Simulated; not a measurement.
Energy ranking of Zn3CdS4 structures

Theory: DFT PBE, scalar-relativistic, plane waves, PAW. All cells share a 420 eV cutoff and Γ-centred k meshes spaced at most about 0.3 Å⁻¹ (about 0.25 or finer for metals, 2π included). No spin polarisation.

Formation energies are uncorrected and refer to the elements' standard structures at the same level.

These are static total energies at zero pressure. Larger cells and other orderings weren't all tried, so the list isn't exhaustive. Kohn–Sham gaps at this level usually fall short of measured ones. The zero gap of P4/mmm, I-43m may come from the functional, which often closes small gaps. The reference form of S is held partly by dispersion forces, which this level lacks.

Invented guesses and database cells were relaxed alike, and ends that match in structure were merged. ΔE counts from the first row. Coordination counts S atoms around Cd and Zn (those within 1.25 times the shortest such distance or 1.15 times the sum of covalent radii; a plus sign parts nearer from farther groups; the shortest distance is added where it is long for a bond; a slash parts the counts of unlike sites). The ends were matched against large subsets of the Crystallography Open Database and the Materials Project, so a missing match doesn't prove that a structure is unreported.

```tsv
#	reached from	type and space group	atoms	Å³/atom	coordination	ΔE (meV/atom)	gap on mesh (eV)	in databases
1	Zn and Cd ordered on zinc blende sites	I-42m (No. 121)	8	21.5	Zn 4, Cd 4	0	1.68	no match
2	Zn and Cd ordered on zinc blende sites	P-4m2 (No. 115)	8	21.5	Zn 4, Cd 4	3	1.63	no match
3	a Materials Project cell	P-43m (No. 215)	8	21.5	Zn 4, Cd 4	6	1.68	Materials Project
4	BaMg4Si3 type (P4/mmm)	P4/mmm (No. 123)	8	19.7	Zn 4/8 from 2.9 Å, Cd 8 from 3.0 Å	706	0.00	no match
5	Tl3VS4 type (I-43m)	I-43m (No. 217)	8	18.0	Zn 4+4 from 2.7 Å, Cd 4	718	0.00	no match
```

The first two are tied within the noise. The first: Space group I-42m (No. 121), tetragonal, a = 5.568 Å, c = 11.088 Å. Around Zn on a site of symmetry -4 lie 4 S at 2.37 Å; around Zn on a site of symmetry -42m lie 4 S at 2.36 Å; Cd has 4 S at 2.54 Å; S is surrounded by 3 Zn at 2.36–2.37 Å and 1 Cd at 2.54 Å. Its energy over the elements is −0.772 eV/atom. It lies below the elements, which doesn't yet make it stable against other compounds or structures. It is an invented cell; the lowest one relaxed from a database has Zn and Cd ordered on zinc blende sites, space group P-43m (No. 215) and lies 6 meV/atom higher.

```
CELL_PARAMETERS angstrom
-2.78417 2.78417 5.54408
2.78417 -2.78417 5.54408
2.78417 2.78417 -5.54408
ATOMIC_POSITIONS crystal
Zn 0.75000 0.25000 0.50000
Zn 0.50000 0.50000 0.00000
Zn 0.25000 0.75000 0.50000
Cd 0.00000 0.00000 0.00000
S 0.86671 0.39593 0.00000
S 0.60408 0.60408 0.47079
S 0.39593 0.86671 0.00000
S 0.13329 0.13329 0.52921
```

The second: Space group P-4m2 (No. 115), tetragonal, a = 3.921 Å, c = 11.196 Å. Around Zn on a site of symmetry 2mm lie 4 S at 2.36–2.37 Å; Zn on a site of symmetry -4m2 is surrounded by 4 S at 2.37 Å; Cd has 4 S at 2.54 Å; S on its first site has 4 Zn at 2.37 Å; 1 more site not described. Counting S atoms around Cd and Zn, the first and the second both have Zn 4, Cd 4. Shaken at random and relaxed again, row 1 came back. Cells without such a test can be saddle points.

```cif
data_structure
_symmetry_space_group_name_H-M 'P-4m2'
_symmetry_Int_Tables_number 115
_cell_length_a 3.9214
_cell_length_b 3.9214
_cell_length_c 11.1960
_cell_angle_alpha 90.000
_cell_angle_beta 90.000
_cell_angle_gamma 90.000
_cell_volume 172.17
loop_
_atom_site_label
_atom_site_type_symbol
_atom_site_symmetry_multiplicity
_atom_site_Wyckoff_symbol
_atom_site_fract_x
_atom_site_fract_y
_atom_site_fract_z
_atom_site_occupancy
Zn1 Zn 2 f 0.50000 0.50000 0.26219 1
Zn2 Zn 1 d 0.00000 0.00000 0.50000 1
Cd1 Cd 1 a 0.00000 0.00000 0.00000 1
S1 S 2 g 0.50000 0.00000 0.38115 1
S2 S 2 g 0.50000 0.00000 0.85585 1
```

Some types were kept out of the candidates beforehand, so the set may lack a known form.

The three lowest structures all keep zinc and cadmium tetrahedrally coordinated by sulfur, and they differ by only 6 meV/atom. With filled d shells and an octet electron count, both metals favour directional sp³ bonding, so exchanging them on the zinc blende lattice changes little. What remains is mainly size mismatch: in the lowest cell, sulfur shifts off its ideal position to accommodate Cd–S bonds of 2.54 Å beside Zn–S bonds of 2.36–2.37 Å. Such a small spread suggests that configurational entropy would favour a disordered solid solution at ordinary growth temperatures, in keeping with the known miscibility of ZnS and CdS.

The two dense structures lie at least 706 meV/atom higher. In the I-43m cell cadmium remains four-coordinate, but zinc has sulfur neighbours only from 2.7 Å, so the penalty probably stems largely from the loss of short, strong Zn–S bonds. The ranking doesn't settle the choice between zinc blende and wurtzite stacking, which preserve the same local tetrahedra and typically differ little in energy.
